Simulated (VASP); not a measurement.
# Which magnetic order does MnS (Rambergite) take?, part 2 of 4

Wanted: the lowest of several collinear orders of MnS (Rambergite). The start is a cell from a database of measured crystal structures.

VASP 6.6.1, plane waves and PAW; the level of theory is named at each step.

Still holding for the runs below: The magnetic state follows from one typed start and may not be the lowest.

So far, largest spin moment in the PAW sphere (μB): step 2 (magnetic order, 4 atoms, start order ferro) 4.57.

The database entry behind the starting cell differs from later determinations by our own check (about 0.3 % short against later determinations), so it need not match the best structure at ambient conditions.

### Step 3. Magnetic order, 8 atoms, start order antiferro q=(0,1/2,0)

This step: PBE, DFT+U (Mn d 4 eV), spin-polarised, from moments of both signs; plane waves and PAW (Mn_pv, S) (VASP 6.6.1).

System of this step: MnS (Rambergite). Symmetry: P6_3mc, No. 186, hexagonal system. The conventional cell has a = 3.976 Å, b = 3.976 Å, c = 6.432 Å, α = 90.00°, β = 90.00°, γ = 120.00°. Nearest to Mn lie 4 S at 2.41 to 2.48 Å. S has 4 Mn at 2.41 to 2.48 Å nearest. Farther neighbours and most contacts between anions are not listed.

Input file INCAR:

```
SYSTEM = MnS
PREC = Accurate
ENCUT = 350
EDIFF = 1E-06
NELM = 150
ISMEAR = -1
SIGMA = 0.1
LREAL = .FALSE.
ALGO = Normal
GGA = PE
NBANDS = 52
ISPIN = 2
MAGMOM = 4.5 -4.5 -4.5 4.5 0 0 0 0
LDAU = .TRUE.
LDAUTYPE = 2
LDAUL = 2 -1
LDAUU = 4 0
LDAUJ = 0 0
LDAUPRINT = 1
LASPH = .TRUE.
LMAXMIX = 4
LORBIT = 11
LWAVE = .FALSE.
LCHARG = .TRUE.
KPAR = 4
AMIX = 0.2
BMIX = 1E-04
AMIX_MAG = 0.8
BMIX_MAG = 1E-04
```

Input file POSCAR:

```
MnS
1.0
    3.9760000000      0.0000000000      0.0000000000
   -3.9760000000      6.8866340108      0.0000000000
    0.0000000000      0.0000000000      6.4320000000
Mn S
4 4
Direct
    0.3333333333      0.3333333334      0.0000000000
    0.3333333333      0.8333333333      0.0000000000
    0.6666666667      0.1666666666      0.5000000000
    0.6666666667      0.6666666666      0.5000000000
    0.3333333333      0.3333333334      0.3850000000
    0.3333333333      0.8333333333      0.3850000000
    0.6666666667      0.1666666666      0.8850000000
    0.6666666667      0.6666666666      0.8850000000
```

Input file KPOINTS:

```
Automatic mesh
0
Gamma
10 5 6
0 0 0
```

PAW data sets: Mn_pv and S (PBE family, release 64).

The run is started by

```
$ mpirun -np 4 vasp_std
```

Output:

```text
[banner, memory and clock lines left out]
running    4 mpi-ranks, on    1 nodes
 distrk:  each k-point on    1 cores,    4 groups
 distr:  one band on    1 cores,    1 groups

 POSCAR found type information on POSCAR MnS
 POSCAR found :  2 types and       8 ions
 LDA part: xc-table for (Slater+PW92), standard interpolation
 POSCAR, INCAR and KPOINTS ok, starting setup
 FFT: planning ... GRIDC
 FFT: planning ... GRID_SOFT
 FFT: planning ... GRID
 WAVECAR not read
 entering main loop
       N       E                     dE             d eps       ncg     rms          rms(c)
DAV:   1     0.697735151668E+03    0.69774E+03   -0.34383E+04 17400   0.116E+03
DAV:   2     0.170158415322E+02   -0.68072E+03   -0.64591E+03 15580   0.367E+02
DAV:   3    -0.489599968250E+02   -0.65976E+02   -0.64818E+02 18224   0.118E+02
DAV:   4    -0.513531405202E+02   -0.23931E+01   -0.23839E+01 18220   0.217E+01
DAV:   5    -0.513994335056E+02   -0.46293E-01   -0.46272E-01 17952   0.355E+00    0.201E+01
DAV:   6    -0.521779100530E+02   -0.77848E+00   -0.13261E+01 18032   0.263E+01    0.194E+01
DAV:   7    -0.521330185296E+02    0.44892E-01   -0.51706E+00 18900   0.143E+01    0.176E+01
DAV:   8    -0.521155039211E+02    0.17515E-01   -0.15477E+00 16880   0.585E+00    0.104E+01
DAV:   9    -0.521121250238E+02    0.33789E-02   -0.96816E-02 18196   0.348E+00    0.720E+00
DAV:  10    -0.521178901129E+02   -0.57651E-02   -0.12043E-01 18224   0.159E+00    0.157E+00
DAV:  11    -0.521112889097E+02    0.66012E-02   -0.31909E-02 19712   0.163E+00    0.594E-01
DAV:  12    -0.521119797830E+02   -0.69087E-03   -0.14720E-02 15712   0.952E-01    0.366E-01
DAV:  13    -0.521123660294E+02   -0.38625E-03   -0.26618E-03 19704   0.431E-01    0.403E-01
DAV:  14    -0.521122183443E+02    0.14769E-03   -0.79802E-04 16940   0.280E-01    0.106E-01
DAV:  15    -0.521122446361E+02   -0.26292E-04   -0.50154E-04 19468   0.129E-01    0.557E-02
DAV:  16    -0.521122380493E+02    0.65868E-05   -0.51696E-05 18300   0.335E-02    0.132E-02
DAV:  17    -0.521122377696E+02    0.27967E-06   -0.37875E-06 16444   0.172E-02
   1 F= -.52112238E+02 E0= -.52112238E+02  d E =-.297449E-06  mag=     0.0000
```

Run time: 3.4 min. Hardware: 4 MPI ranks of Intel Xeon Platinum 8375C at 2.90GHz (Ice Lake), shared host; peak memory 2.3 GiB.

OUTCAR, selected parts (step 3):

```text
  LATTYP: Found a simple orthorhombic cell.
 ALAT       =     3.9760000000
 B/A-ratio  =     1.6177062374
 C/A-ratio  =     1.7320508075

 Subroutine GETGRP returns: Found  4 space group operations
 (whereof  2 operations were pure point group operations)

The static configuration has the point symmetry C_1h.
 The point group associated with its full space group is C_2v.

 Found     72 irreducible k-points:

   k-points           NKPTS =     72   k-points in BZ     NKDIM =     72   number of bands    NBANDS=     52

   dimension x,y,z NGX =    24 NGY =   50 NGZ =   40
   dimension x,y,z NGXF=    48 NGYF=  100 NGZF=   80

   ENCUT  =  350.0 eV  25.72 Ry    5.07 a.u.   6.07 12.13  9.81*2*pi/ulx,y,z

   NELECT =      76.0000    total number of electrons

atom =   1  type =  1  l = 2

 onsite density matrix

spin component  1

  0.9333  0.0000  0.0000  0.0018 -0.0000
  0.0000  0.9317 -0.0003  0.0000  0.0002
  0.0000 -0.0003  0.9364  0.0000  0.0005
  0.0018  0.0000  0.0000  0.9318 -0.0000
 -0.0000  0.0002  0.0005 -0.0000  0.9319

spin component  2

  0.0549 -0.0000 -0.0000  0.0195 -0.0000
 -0.0000  0.0336  0.0008 -0.0000  0.0224
 -0.0000  0.0008  0.0649 -0.0000 -0.0009
  0.0195 -0.0000 -0.0000  0.0341 -0.0000
 -0.0000  0.0224 -0.0009 -0.0000  0.0566

 occupancies and eigenvectors

  o =  0.0199  v =  0.0000  0.0000  0.0000  0.0000  0.0000  0.0000 -0.8532  0.0254  0.0000  0.5209      0.0000  0.0000  0.0000  0.0000  0.0000  0.0000  0.0000  0.0000  0.0000  0.0000
  o =  0.0225  v =  0.0000  0.0000  0.0000  0.0000  0.0000  0.5141  0.0000  0.0000 -0.8577  0.0000      0.0000  0.0000  0.0000  0.0000  0.0000  0.0000  0.0000  0.0000  0.0000  0.0000
  o =  0.0649  v =  0.0000  0.0000  0.0000  0.0000  0.0000  0.0000 -0.0606 -0.9969  0.0000 -0.0507      0.0000  0.0000  0.0000  0.0000  0.0000  0.0000  0.0000  0.0000  0.0000  0.0000
  o =  0.0666  v =  0.0000  0.0000  0.0000  0.0000  0.0000 -0.8577  0.0000  0.0000 -0.5141  0.0000      0.0000  0.0000  0.0000  0.0000  0.0000  0.0000  0.0000  0.0000  0.0000  0.0000
  o =  0.0703  v =  0.0000  0.0000  0.0000  0.0000  0.0000  0.0000 -0.5180  0.0748  0.0000 -0.8521      0.0000  0.0000  0.0000  0.0000  0.0000  0.0000  0.0000  0.0000  0.0000  0.0000
  o =  0.9307  v = -0.5507  0.0000  0.0000  0.8347 -0.0000  0.0000  0.0000  0.0000  0.0000  0.0000      0.0000  0.0000  0.0000  0.0000  0.0000  0.0000  0.0000  0.0000  0.0000  0.0000
  o =  0.9315  v =  0.0000 -0.8395 -0.1005  0.0000  0.5340  0.0000  0.0000  0.0000  0.0000  0.0000      0.0000  0.0000  0.0000  0.0000  0.0000  0.0000  0.0000  0.0000  0.0000  0.0000
  o =  0.9320  v =  0.0000 -0.5407  0.0564 -0.0000 -0.8393  0.0000  0.0000  0.0000  0.0000  0.0000      0.0000  0.0000  0.0000  0.0000  0.0000  0.0000  0.0000  0.0000  0.0000  0.0000
  o =  0.9345  v = -0.8347 -0.0000 -0.0000 -0.5507  0.0000  0.0000  0.0000  0.0000  0.0000  0.0000      0.0000  0.0000  0.0000  0.0000  0.0000  0.0000  0.0000  0.0000  0.0000  0.0000
  o =  0.9364  v =  0.0000 -0.0542  0.9933 -0.0000  0.1017  0.0000  0.0000  0.0000  0.0000  0.0000      0.0000  0.0000  0.0000  0.0000  0.0000  0.0000  0.0000  0.0000  0.0000  0.0000

atom =   2  type =  1  l = 2

 onsite density matrix

spin component  1

  0.0549  0.0000 -0.0000  0.0195 -0.0000
  0.0000  0.0336  0.0008 -0.0000  0.0224
 -0.0000  0.0008  0.0649 -0.0000 -0.0009
  0.0195 -0.0000 -0.0000  0.0341  0.0000
 -0.0000  0.0224 -0.0009  0.0000  0.0566

spin component  2

  0.9333 -0.0000  0.0000  0.0018 -0.0000
 -0.0000  0.9317 -0.0003  0.0000  0.0002
  0.0000 -0.0003  0.9364  0.0000  0.0005
  0.0018  0.0000  0.0000  0.9318 -0.0000
 -0.0000  0.0002  0.0005 -0.0000  0.9319

 occupancies and eigenvectors

  o =  0.0199  v =  0.0000  0.8532 -0.0254  0.0000 -0.5209  0.0000  0.0000  0.0000  0.0000  0.0000      0.0000  0.0000  0.0000  0.0000  0.0000  0.0000  0.0000  0.0000  0.0000  0.0000
  o =  0.0225  v = -0.5141  0.0000 -0.0000  0.8577 -0.0000  0.0000  0.0000  0.0000  0.0000  0.0000      0.0000  0.0000  0.0000  0.0000  0.0000  0.0000  0.0000  0.0000  0.0000  0.0000
  o =  0.0649  v =  0.0000 -0.0606 -0.9969 -0.0000 -0.0507  0.0000  0.0000  0.0000  0.0000  0.0000      0.0000  0.0000  0.0000  0.0000  0.0000  0.0000  0.0000  0.0000  0.0000  0.0000
  o =  0.0666  v = -0.8577  0.0000  0.0000 -0.5141  0.0000  0.0000  0.0000  0.0000  0.0000  0.0000      0.0000  0.0000  0.0000  0.0000  0.0000  0.0000  0.0000  0.0000  0.0000  0.0000
  o =  0.0703  v =  0.0000 -0.5180  0.0748  0.0000 -0.8521  0.0000  0.0000  0.0000  0.0000  0.0000      0.0000  0.0000  0.0000  0.0000  0.0000  0.0000  0.0000  0.0000  0.0000  0.0000
  o =  0.9307  v =  0.0000  0.0000  0.0000  0.0000  0.0000  0.5507  0.0000 -0.0000 -0.8347  0.0000      0.0000  0.0000  0.0000  0.0000  0.0000  0.0000  0.0000  0.0000  0.0000  0.0000
  o =  0.9315  v =  0.0000  0.0000  0.0000  0.0000  0.0000  0.0000  0.8395  0.1005 -0.0000 -0.5340      0.0000  0.0000  0.0000  0.0000  0.0000  0.0000  0.0000  0.0000  0.0000  0.0000
  o =  0.9320  v =  0.0000  0.0000  0.0000  0.0000  0.0000  0.0000  0.5407 -0.0564  0.0000  0.8393      0.0000  0.0000  0.0000  0.0000  0.0000  0.0000  0.0000  0.0000  0.0000  0.0000
  o =  0.9345  v =  0.0000  0.0000  0.0000  0.0000  0.0000 -0.8347  0.0000 -0.0000 -0.5507  0.0000      0.0000  0.0000  0.0000  0.0000  0.0000  0.0000  0.0000  0.0000  0.0000  0.0000
[...]
o =  0.0225  v =  0.0000  0.0000  0.0000  0.0000  0.0000 -0.5141  0.0000 -0.0000 -0.8577  0.0000      0.0000  0.0000  0.0000  0.0000  0.0000  0.0000  0.0000  0.0000  0.0000  0.0000
  o =  0.0649  v =  0.0000  0.0000  0.0000  0.0000  0.0000  0.0000 -0.0606  0.9969 -0.0000  0.0507      0.0000  0.0000  0.0000  0.0000  0.0000  0.0000  0.0000  0.0000  0.0000  0.0000
  o =  0.0666  v =  0.0000  0.0000  0.0000  0.0000  0.0000 -0.8577  0.0000  0.0000  0.5141 -0.0000      0.0000  0.0000  0.0000  0.0000  0.0000  0.0000  0.0000  0.0000  0.0000  0.0000
  o =  0.0703  v =  0.0000  0.0000  0.0000  0.0000  0.0000  0.0000  0.5180  0.0748 -0.0000 -0.8521      0.0000  0.0000  0.0000  0.0000  0.0000  0.0000  0.0000  0.0000  0.0000  0.0000
  o =  0.9307  v =  0.5507  0.0000  0.0000  0.8347  0.0000  0.0000  0.0000  0.0000  0.0000  0.0000      0.0000  0.0000  0.0000  0.0000  0.0000  0.0000  0.0000  0.0000  0.0000  0.0000
  o =  0.9315  v =  0.0000  0.8395 -0.1005 -0.0000  0.5340  0.0000  0.0000  0.0000  0.0000  0.0000      0.0000  0.0000  0.0000  0.0000  0.0000  0.0000  0.0000  0.0000  0.0000  0.0000
  o =  0.9320  v =  0.0000 -0.5407 -0.0564 -0.0000  0.8393  0.0000  0.0000  0.0000  0.0000  0.0000      0.0000  0.0000  0.0000  0.0000  0.0000  0.0000  0.0000  0.0000  0.0000  0.0000
  o =  0.9345  v = -0.8347  0.0000  0.0000  0.5507  0.0000  0.0000  0.0000  0.0000  0.0000  0.0000      0.0000  0.0000  0.0000  0.0000  0.0000  0.0000  0.0000  0.0000  0.0000  0.0000
  o =  0.9364  v =  0.0000  0.0542  0.9933 -0.0000  0.1017  0.0000  0.0000  0.0000  0.0000  0.0000      0.0000  0.0000  0.0000  0.0000  0.0000  0.0000  0.0000  0.0000  0.0000  0.0000

 E-fermi :   4.6629

 spin component 1
 k-point     1 :       0.0000    0.0000    0.0000
  band No.  band energies     occupation
    ...
     34       2.5197      1.00000
     35       2.8696      1.00000
     36       2.9480      1.00000
     37       3.0353      1.00000
     38       3.1072      1.00000
     39       6.0153      0.00000
     40       6.3302      0.00000
     41       6.8229      0.00000
     42       7.0792      0.00000
     43       7.1517      0.00000
    ...

 k-point     2 :       0.1000    0.0000    0.0000
  band No.  band energies     occupation
    ...
     34       2.3390      1.00000
     35       2.7482      1.00000
     36       2.7905      1.00000
     37       2.9098      1.00000
     38       2.9484      1.00000
     39       6.3459      0.00000
     40       6.4306      0.00000
     41       6.8630      0.00000
     42       6.9670      0.00000
     43       6.9892      0.00000
    ...

 k-point     3 :       0.2000    0.0000    0.0000
  band No.  band energies     occupation
    ...
     34       1.9668      1.00000
     35       2.3416      1.00000
     36       2.4417      1.00000
     37       2.8040      1.00000
     38       2.8118      1.00000
     39       6.4649      0.00000
     40       6.7296      0.00000
     41       6.7784      0.00000
     42       6.8478      0.00000
     43       7.0673      0.00000
    ...

 k-point     4 :       0.3000    0.0000    0.0000
  band No.  band energies     occupation
    ...
     34       1.8418      1.00000
     35       2.0671      1.00000
     36       2.1702      1.00000
     37       2.5987      1.00000
     38       2.7390      1.00000
     39       6.4140      0.00000
     40       6.5764      0.00000
     41       6.6326      0.00000
     42       6.7112      0.00000
     43       7.0080      0.00000
    ...

  Total        4.4379201      3.7957021      1.7512075      0.0000000      0.0000000      0.0000000
  in kB       40.3729651     34.5305339     15.9312105      0.0000000      0.0000000      0.0000000
  external PRESSURE =      30.2782365 kB  Pullay stress =       0.0000000 kB

  energy-cutoff  :      350.00
  volume of cell :      176.12
      direct lattice vectors                 reciprocal lattice vectors
     3.976000000  0.000000000  0.000000000     0.251509054  0.145208820  0.000000000
    -3.976000000  6.886634011  0.000000000     0.000000000  0.145208820  0.000000000
     0.000000000  0.000000000  6.432000000     0.000000000  0.000000000  0.155472637

 POSITION                                       TOTAL-FORCE (eV/Angst)
 -----------------------------------------------------------------------------------
     -0.00000      2.29554      0.00000         0.000000      0.008068      0.239491
     -1.98800      5.73886      0.00000         0.000000      0.008068      0.239491
      1.98800      1.14777      3.21600        -0.000000     -0.008068      0.239491
      0.00000      4.59109      3.21600        -0.000000     -0.008068      0.239491
     -0.00000      2.29554      2.47632         0.000000      0.031689     -0.239491
     -1.98800      5.73886      2.47632         0.000000      0.031689     -0.239491
      1.98800      1.14777      5.69232        -0.000000     -0.031689     -0.239491
      0.00000      4.59109      5.69232        -0.000000     -0.031689     -0.239491
 -----------------------------------------------------------------------------------
    total drift:                               -0.000001     -0.000003     -0.001100

  FREE ENERGIE OF THE ION-ELECTRON SYSTEM (eV)
  ---------------------------------------------------
  free  energy   TOTEN  =       -52.1122377696 eV

  energy  without entropy=      -52.1122374722  energy(sigma->0) =      -52.11223762

 total charge
# of ion       s       p       d       tot
------------------------------------------
    1        0.262   6.210   4.891  11.362
    2        0.262   6.210   4.891  11.362
    3        0.262   6.210   4.891  11.362
    4        0.262   6.210   4.891  11.362
    5        1.312   2.482   0.000   3.793
    6        1.312   2.482   0.000   3.793
    7        1.312   2.482   0.000   3.793
    8        1.312   2.482   0.000   3.793
--------------------------------------------------
tot          6.293  34.765  19.563  60.621

 magnetization (x)
# of ion       s       p       d       tot
------------------------------------------
    1        0.033   0.045   4.411   4.489
    2       -0.033  -0.045  -4.411  -4.489
    3       -0.033  -0.045  -4.411  -4.489
    4        0.033   0.045   4.411   4.489
    5        0.000   0.001   0.000   0.002
    6       -0.000  -0.001   0.000  -0.002
    7       -0.000  -0.001   0.000  -0.002
    8        0.000   0.001   0.000   0.002
--------------------------------------------------
tot          0.000   0.000  -0.000  -0.000

[... 6 further parts left out ...]
```

This step gave:

* electronic cycles: 17
* electrons: 76
* free energy (TOTEN): -52.1122 eV
* Fermi energy: 4.663 eV
* gap on the k-mesh: 2.827 eV
* least direct gap on the k-mesh: 2.908 eV

Spin moment in the PAW sphere by atom:

| atom | spin moment in the PAW sphere (μB) |
| --- | --- |
| Mn1 | 4.49 |
| Mn2 | -4.49 |
| Mn3 | -4.49 |
| Mn4 | 4.49 |
| S5 | 0.00 |
| S6 | 0.00 |
| S7 | 0.00 |
| S8 | 0.00 |

Force by atom:

| atom | x (eV/Å) | y (eV/Å) | z (eV/Å) | size |
| --- | --- | --- | --- | --- |
| Mn1 | 0.000 | 0.008 | 0.239 | 0.240 |
| Mn2 | 0.000 | 0.008 | 0.239 | 0.240 |
| Mn3 | 0.000 | -0.008 | 0.239 | 0.240 |
| Mn4 | 0.000 | -0.008 | 0.239 | 0.240 |
| S5 | 0.000 | 0.032 | -0.239 | 0.242 |
| S6 | 0.000 | 0.032 | -0.239 | 0.242 |
| S7 | 0.000 | -0.032 | -0.239 | 0.242 |
| S8 | 0.000 | -0.032 | -0.239 | 0.242 |

Spin density in the bc plane at fractional x = 0.333, with atoms of Mn and S within 0.2 Å of it.

Values in e/Å³, 9 rows by 16 columns, each cell a mean:
```
 0.0  0.0  0.0  0.1  1.1  2.8  1.2  0.1  0.0  0.0  0.0 -0.1 -1.1 -2.8 -1.2 -0.1
 0.0  0.0  0.0  0.0  0.1  0.1  0.1  0.0  0.0  0.0  0.0  0.0 -0.1 -0.1 -0.1  0.0
 0.0  0.0  0.0  0.0  0.0  0.0  0.0  0.0  0.0  0.0  0.0  0.0  0.0  0.0  0.0  0.0
 0.0 -0.1  0.0  0.0  0.0  0.0  0.0  0.0  0.0  0.1  0.0  0.0  0.0  0.0  0.0  0.0
 0.0 -0.1  0.0  0.0  0.0  0.0  0.0  0.0  0.0  0.1  0.0  0.0  0.0  0.0  0.0  0.0
 0.0  0.0  0.0  0.0  0.0  0.0  0.0  0.0  0.0  0.0  0.0  0.0  0.0  0.0  0.0  0.0
 0.0  0.0  0.0  0.0  0.0  0.0  0.0  0.0  0.0  0.0  0.0  0.0  0.0  0.0  0.0  0.0
 0.0  0.0  0.0  0.0  0.1  0.3  0.1  0.0  0.0  0.0  0.0  0.0 -0.1 -0.3 -0.1  0.0
 0.0  0.0  0.0  0.1  1.7  4.4  1.8  0.2  0.0  0.0  0.0 -0.1 -1.7 -4.4 -1.8 -0.2
```
Columns run along b (8.0 Å), rows up along c (6.4 Å). Atoms in or near the plane, at fractional coordinates: Mn at (0.33, 0.00), Mn at (0.83, 0.00), S at (0.33, 0.38), S at (0.83, 0.38).

Valence density in the bc plane at fractional x = 0.333, with atoms of Mn and S within 0.2 Å of it. It is the smooth field of the valence electrons, not physical close to the nuclei.

Values in e/Å³, 9 rows by 16 columns, each cell a mean:
```
 0  0  0  0  3  7  3  0  0  0  0  0  3  7  3  0
 0  0  0  0  0  0  0  0  0  0  0  0  0  0  0  0
 0  0  0  0  0  0  0  0  0  0  0  0  0  0  0  0
 0  0  0  0  0  0  0  0  0  0  0  0  0  0  0  0
 0  0  0  0  1  1  1  0  0  0  0  0  1  1  1  0
 0  0  0  1  1  0  1  1  0  0  0  1  1  0  1  1
 0  0  0  0  1  1  1  0  0  0  0  0  1  1  1  0
 0  0  0  0  0  1  0  0  0  0  0  0  0  1  0  0
 0  0  0  0  4 11  5  0  0  0  0  0  4 11  5  0
```
Columns run along b (8.0 Å), rows up along c (6.4 Å). Atoms in or near the plane, at fractional coordinates: Mn at (0.33, 0.00), Mn at (0.83, 0.00), S at (0.33, 0.38), S at (0.83, 0.38).

The largest moment at the end is 4.49 μB, and the moments of the cell sum to 0.00 μB.

[end of part 2 of 4]

[Lines on the potential files, build, host, timing and source positions are cut from VASP's logs without a mark.]

[Logs are printed without paths, hosts, clocks, repeated set-up lines and the standing remarks that a program may print on its own settings, such as how far it seeks lower states.]

[Hosts, paths, dates, database ids (printed as entryN), source tags and the programs' standing remarks are cut or masked in the printed files.]

[Runs that stopped without an error message from VASP are left out.]

[In band tables of VASP the shares of atoms and orbitals are scaled to a sum of 1 inside the atoms' spheres.]
